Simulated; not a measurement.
Ga(P,Sb): orderings on the wurtzite lattice

Small ordered supercells, each relaxed with r2SCAN in a PAW code; x is the share of Sb. They stand for particular orderings, not for the random alloy. All cells are spin-unpolarised, without nuclear motion, and some may be hypothetical.

- Ga4SbP3 (P3m1, 8 atoms): it is trigonal, P3m1 (No. 156); a = 3.963 Å, c = 13.092 Å in the conventional setting, 22.26 Å³ an atom. P has 4 Ga at 2.38–2.40 Å; P has 4 Ga at 2.35–2.41 Å; P has 4 Ga at 2.38–2.41 Å; Sb has 4 Ga at 2.54–2.65 Å; Ga has 4 P at 2.38–2.41 Å; Ga has 1 P at 2.35 Å and 3 Sb at 2.54 Å; Ga has 3 P at 2.40 Å and 1 Sb at 2.65 Å.
- Ga4SbP3 (Pm, 8 atoms): space group Pm (No. 6), monoclinic; a = 6.535 Å, b = 3.960 Å, c = 6.865 Å, β = 90.0° in the conventional setting, 22.21 Å³ an atom. Around P lie 4 Ga at 2.39–2.42 Å; around P lie 4 Ga at 2.35–2.41 Å; around P lie 4 Ga at 2.32–2.41 Å; around Sb lie 4 Ga at 2.55–2.60 Å; around Ga lie 3 P at 2.38–2.39 Å and 1 Sb at 2.59 Å; around Ga lie 2 P at 2.32–2.35 Å and 2 Sb at 2.55 Å; around Ga lie 4 P at 2.41–2.42 Å; around Ga lie 3 P at 2.40–2.41 Å and 1 Sb at 2.60 Å.
- Ga2SbP (P3m1, 4 atoms): the symmetry is P3m1 (No. 156, trigonal); a = 4.086 Å, c = 6.757 Å in the conventional setting, 24.42 Å³ an atom. P has 4 Ga at 2.37–2.46 Å; Sb has 4 Ga at 2.57–2.65 Å; Ga has 1 P at 2.37 Å and 3 Sb at 2.57 Å; Ga has 3 P at 2.46 Å and 1 Sb at 2.65 Å.
- Ga2SbP (P3m1, 8 atoms): space group P3m1 (No. 156), trigonal; a = 4.089 Å, c = 13.483 Å in the conventional setting, 24.41 Å³ an atom. P has 4 Ga at 2.39–2.46 Å; Sb has 4 Ga at 2.58–2.63 Å; P has 4 Ga at 2.36–2.47 Å; Sb has 4 Ga at 2.57–2.66 Å; Ga has 4 P at 2.39–2.47 Å; Ga has 4 Sb at 2.57–2.63 Å; Ga has 1 P at 2.36 Å and 3 Sb at 2.58 Å; Ga has 3 P at 2.46 Å and 1 Sb at 2.66 Å.
- Ga2SbP (Pmc2_1, 8 atoms): the symmetry is Pmc2_1 (No. 26, orthorhombic); conventional cell a = 4.077 Å, b = 7.069 Å, c = 6.726 Å, 24.23 Å³ an atom. P is surrounded by 4 Ga at 2.37–2.42 Å; Sb is surrounded by 4 Ga at 2.61–2.64 Å; Ga is surrounded by 2 P at 2.37–2.39 Å and 2 Sb at 2.61 Å; Ga is surrounded by 2 P at 2.42 Å and 2 Sb at 2.64 Å.
- Ga2SbP (Cm, 8 atoms): it is monoclinic, Cm (No. 8); conventional cell a = 15.155 Å, b = 4.085 Å, c = 7.073 Å, β = 117.4°, 24.30 Å³ an atom. P is surrounded by 4 Ga at 2.42–2.44 Å; P is surrounded by 4 Ga at 2.36–2.45 Å; Ga is surrounded by 3 P at 2.44–2.45 Å and 1 Sb at 2.65 Å; Ga is surrounded by 2 P at 2.42–2.44 Å and 2 Sb at 2.60 Å; Sb is surrounded by 4 Ga at 2.60–2.61 Å; Sb is surrounded by 4 Ga at 2.57–2.65 Å; Ga is surrounded by 1 P at 2.36 Å and 3 Sb at 2.57–2.60 Å; Ga is surrounded by 2 P at 2.42 Å and 2 Sb at 2.60–2.61 Å.
- Ga4Sb3P (Pm, 8 atoms): space group Pm (No. 6), monoclinic; a = 6.925 Å, b = 4.205 Å, c = 7.282 Å, β = 90.1° in the conventional setting, 26.50 Å³ an atom. P is surrounded by 4 Ga at 2.39–2.48 Å; Sb is surrounded by 4 Ga at 2.63–2.70 Å; Sb is surrounded by 4 Ga at 2.60–2.68 Å; Sb is surrounded by 4 Ga at 2.60–2.65 Å; Ga is surrounded by 1 P at 2.39 Å and 3 Sb at 2.62 Å; Ga is surrounded by 4 Sb at 2.60–2.63 Å; Ga is surrounded by 2 P at 2.48 Å and 2 Sb at 2.68–2.70 Å; Ga is surrounded by 1 P at 2.40 Å and 3 Sb at 2.65 Å.

d is direct, i indirect.
```csv
cell,x,volume (Å³/atom),"gap, PBE (eV)","gap, r2SCAN (eV)","gap, HSE06 (eV)"
"Ga4SbP3 (P3m1, 8 atoms)",0.250,22.26,none (overlap 0.09),none (overlap 0.02),0.20 d (Γ)
"Ga4SbP3 (Pm, 8 atoms)",0.250,22.21,0.09 d (Γ),0.44 d (Γ),0.82 d (Γ)
"Ga2SbP (P3m1, 4 atoms)",0.500,24.42,none (overlap 0.15),0,–
"Ga2SbP (P3m1, 8 atoms)",0.500,24.41,none (overlap 0.11),none (overlap 0.06),–
"Ga2SbP (Pmc2_1, 8 atoms)",0.500,24.23,0.19 d (Γ),0.52 d (Γ),0.89 d (Γ)
"Ga2SbP (Cm, 8 atoms)",0.500,24.30,0.05 d (Γ),0.38 d (Γ),0.74 d (Γ)
"Ga4Sb3P (Pm, 8 atoms)",0.750,26.50,none (overlap 0.03),0.04 i (B–Γ (0.80) → Γ),0.20 d (Γ)
```

Question: Which of the orderings at x = 0.250 has the lowest r2SCAN energy?

Answer: Ga4SbP3 (Pm, 8 atoms); above it Ga4SbP3 (P3m1, 8 atoms) by 9 meV an atom.

Question: Which of the orderings at x = 0.500 has the lowest r2SCAN energy?

Answer: Ga2SbP (Pmc2_1, 8 atoms); above it Ga2SbP (Cm, 8 atoms) by 26, Ga2SbP (P3m1, 8 atoms) by 35, Ga2SbP (P3m1, 4 atoms) by 38 meV an atom.

Spin-orbit coupling is left out, which matters wherever the heavy atoms make up the band edges.

Where bands overlap the cell is a metal at that level, and these k meshes limit energies, forces and stress. Overlaps of a few tenths of an eV in semilocal functionals can be an artefact that a hybrid or GW lifts.

Where an edge lies off the special points, it is a point of the mesh or the k point where a search put PBE's edge or least direct gap, reused for the other functionals, whose own edges may lie a little apart.

The meshes of the hybrids are coarse, so their gaps aren't converged to the digits shown.

Wall time of the runs: r2SCAN single point (7 runs, 4 to 8 atoms), 10 to 52 s each on 2 to 4 threads; PBE band structure (7 runs, 4 to 8 atoms), 11 to 40 s each on 2 to 4 threads; PBE relaxation (7 runs, 4 to 8 atoms), 27 s to 2.3 min each on 2 to 4 threads; r2SCAN relaxation (7 runs, 4 to 8 atoms), 36 s to 3.9 min each on 2 to 4 threads; HSE06 single point (5 runs, 8 atoms), 39 s to 3.9 min each on 2 to 4 threads, plus one NVIDIA H100 GPU for one of the runs. They ran on 2 to 4 threads of various AMD EPYC, Arm Neoverse and Intel Xeon processors (where recorded), plus one NVIDIA H100 GPU for one of the runs. Launch command of the longest: `dft run input.yaml --threads 2 --pin off --max-ram 20275MiB --backend cpu --events-out ev --progress --plain --runs-dir out`. The times give a sense of scale, and aren't a controlled comparison. Some hosts were shared, so the times are rough. The program was a development build.
